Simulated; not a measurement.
**A N vacancy in zincblende AlN, 63 atoms, charge +3**

All numbers come from an electronic-structure code (PAW, plane waves, no spin–orbit coupling) at the single k point (¼, ¼, ¼) without its symmetry partners. The atoms were relaxed with PBEsol in a fixed cell; other functionals are single points on those atoms unless said otherwise. The valence top and gap of the host come from its small cell on a dense mesh, with the band extrema sought between the mesh points, lined up by the mean potential, PBEsol gap 3.19 eV, HSE06 gap 4.55 eV. The charge correction uses an assumed dielectric constant of 8.5.

Relaxed structure:

```xyz
63
Lattice="8.7554 0.0000 0.0000 0.0000 8.7554 0.0000 0.0000 0.0000 8.7554" Properties=species:S:1:pos:R:3 pbc="T T T"
Al    0.0014    0.0033    0.0103
Al    0.0264    0.0277    4.3697
Al    0.0263    4.3631    0.0345
Al    0.0154    4.3784    4.3853
Al    4.3615    0.0281    0.0344
Al    4.3765    0.0170    4.3855
Al    4.3768    4.3787    0.0237
Al    4.1456    4.1475    4.1541
Al    2.1814    2.1834    0.0093
Al    2.1570    2.1583    4.3688
Al    2.1582    6.5793    0.0341
Al    2.1676    6.5636    4.3858
Al    6.5778    2.1598    0.0341
Al    6.5617    2.1692    4.3855
Al    6.5620    6.5639    0.0252
Al    6.7922    6.7939    4.1559
Al    2.1816    0.0029    2.1898
Al    2.1579    0.0274    6.5862
Al    2.1568    4.3620    2.1651
Al    2.1677    4.3791    6.5702
Al    6.5771    0.0270    2.1668
Al    6.5623    0.0184    6.5705
Al    6.5618    4.3791    2.1759
Al    6.7923    4.1491    6.8005
Al    0.0012    2.1831    2.1900
Al    0.0256    2.1597    6.5856
Al    0.0256    6.5789    2.1665
Al    0.0170    6.5638    6.5707
Al    4.3605    2.1585    2.1649
Al    4.3775    2.1693    6.5703
Al    4.3771    6.5636    2.1761
Al    4.1477    6.7936    6.8003
N     1.0930    1.0950    1.1015
N     1.0932    1.0949    5.4796
N     1.0933    5.4729    1.1016
N     1.0927    5.4724    5.4790
N     5.4712    1.0950    1.1016
N     5.4705    1.0945    5.4790
N     5.4703    5.4725    1.1011
N     3.2832    3.2852    1.1027
N     3.2770    3.2787    5.4916
N     3.2842    7.6601    1.0997
N     3.2756    7.6669    5.4664
N     7.6581    3.2861    1.0999
N     7.6647    3.2779    5.4658
N     7.6579    7.6599    1.1038
N     7.6653    7.6668    5.4935
N     3.2833    1.0963    3.2917
N     3.2841    1.0934    7.6666
N     3.2767    5.4849    3.2853
N     3.2759    5.4596    7.6734
N     7.6579    1.0929    3.2926
N     7.6582    1.0969    7.6666
N     7.6647    5.4593    3.2847
N     7.6650    5.4868    7.6736
N     1.0945    3.2850    3.2918
N     1.0912    3.2861    7.6663
N     1.0915    7.6598    3.2925
N     1.0949    7.6602    7.6670
N     5.4829    3.2788    3.2852
N     5.4577    3.2780    7.6734
N     5.4572    7.6663    3.2851
N     5.4849    7.6671    7.6736
```

Chemical potentials μ are those of reference phases of the elements at zero temperature by the same functional (the usual solids, diamond for C, grey Sn, and the molecules H2, N2, O2, F2, Cl2, Br2 and S8).

```csv
functional,E(defect) − E(host) − Σ nμ + q·E_VBM (eV),monopole (eV),alignment (eV),formation energy at E_F = VBM (eV),moment (μB),"wall time, shared host"
PBEsol,0.54,2.47,-0.89,2.12,0 (no spin),5.2 s on NVIDIA GB200 (relaxation)
```

Task: Estimate the formation energy and moment that HSE06 gives on these atoms.

Result: -0.11 eV at E_F = VBM (-1.77 eV before the monopole term 2.47 eV and the alignment -0.81 eV), moment 0 (no spin).

Task: How does the monopole term follow by hand for this cubic cell?

Result: q²·α·e²/(4πε₀)/(2εL) with the Madelung constant α = 2.837 and e²/4πε₀ = 14.40 eV·Å: 9 × 2.837 × 14.40 / (2 × 8.5 × 8.755) = 2.47 eV.

HSE06 one-electron levels near the gap (the ten most localised at most), from the host's valence top, not corrected for the charge's images:

| level (eV) | spin | filling | atoms sharing it | element of the atom with most weight |
| --- | --- | --- | --- | --- |
| -0.08 | both | 2.00 | 32.6 | spread |
| -0.07 | both | 2.00 | 28.4 | spread |
| -0.07 | both | 2.00 | 28.4 | spread |
| 0.03 | both | 2.00 | 31.3 | spread |
| 0.03 | both | 2.00 | 31.4 | spread |
| 2.95 | both | 0.00 | 10.7 | Al |

All elements are taken at their own reference at once; growth conditions shift these energies, within the limits that competing phases set.

One k point and a cell of this size can leave errors of several tenths of an eV in such numbers.
